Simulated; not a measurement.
Input deck for the program, then the block of the output on the nuclei.

The cell is a structure deposited in the COD, relaxed with PBE at fixed cell and then changed (z stretched by 1 %, ions relaxed).

```yaml
crystal:
  lattice:
    - [5.26, 0.0, 0.0]
    - [0.0, 5.068, 0.0]
    - [0.0, 0.0, 5.12777]
  atoms:
    - { symbol: Zr, position: [0.9689835887, 0.7329407347, 0.7535321189] }
    - { symbol: Zr, position: [0.0310164113, 0.2670592653, 0.2535321189] }
    - { symbol: Zr, position: [0.4689835887, 0.2670592653, 0.7535321189] }
    - { symbol: Zr, position: [0.5310164113, 0.7329407347, 0.2535321189] }
    - { symbol: O, position: [0.6314853214, 0.9287070648, 0.8894090368] }
    - { symbol: O, position: [0.3685146786, 0.0712929352, 0.3894090368] }
    - { symbol: O, position: [0.1314853214, 0.0712929352, 0.8894090368] }
    - { symbol: O, position: [0.8685146786, 0.9287070648, 0.3894090368] }
    - { symbol: O, position: [0.7671666832, 0.4609649618, 0.0010588444] }
    - { symbol: O, position: [0.2328333168, 0.5390350382, 0.5010588444] }
    - { symbol: O, position: [0.2671666832, 0.5390350382, 0.0010588444] }
    - { symbol: O, position: [0.7328333168, 0.4609649618, 0.5010588444] }
kpoints:
  mp_grid: { grid: [6, 6, 6] }
scf:
  occupations: { method: fermi_dirac, width: 0.02 }
hamiltonian:
  xc: pbe
  pseudopotentials: { kind: paw }
output:
  forces: true
  stress: true
  populations: true
  efg:
    quadrupole_moments_barn: { Zr: -0.176, O: -0.02558 }
    contact_densities: true
relax:
  f_tol: 0.02
  max_steps: 60
```

```sh
dft run input.yaml --threads 4 --pin off --max-ram 8192MiB --backend cpu --events-out ev --progress --plain --runs-dir out
```

The run relaxes the ions first, and the block belongs to the relaxed positions.

Of the output, the block on the nuclei alone is shown; the set-up, the SCF iterations, energies, forces and stress are cut. One atom of each set with nearly equal values is shown.

```
--- PAW observables at the nuclei: V_zz in 10²¹ V/m², potentials from the cell's mean, atoms counted from 1 ---
  atom   1  Zr V_zz =    -4.105710   η = 0.9643   by run symmetry: allowed   C_q = +17.4725 MHz
            electrostatic potential = -5925.936243 V   contact ρ = 490527.881321 e/Å³
  atom   5  O  V_zz =    -2.602809   η = 0.6551   by run symmetry: allowed   C_q = +1.6099 MHz
            electrostatic potential = -628.449277 V   contact ρ = 2156.862988 e/Å³
  atom   9  O  V_zz =    +1.962810   η = 0.1603   by run symmetry: allowed   C_q = -1.2140 MHz
            electrostatic potential = -628.034359 V   contact ρ = 2156.536926 e/Å³
```

The relaxation (6 steps) took 17 s of wall time (64 s of CPU time) and 0.89 GiB at its peak, on 4 threads of AMD EPYC 9R45 (Zen 5) (x86_64; 16 cores open to the job, memory cap 8.0 GiB, no GPU), a shared host with a load of 0.3 a core.

Without spin–orbit coupling (the program notes it for Zr) the gradients can shift by some per cent, and by up to a factor of two, as the program warns.
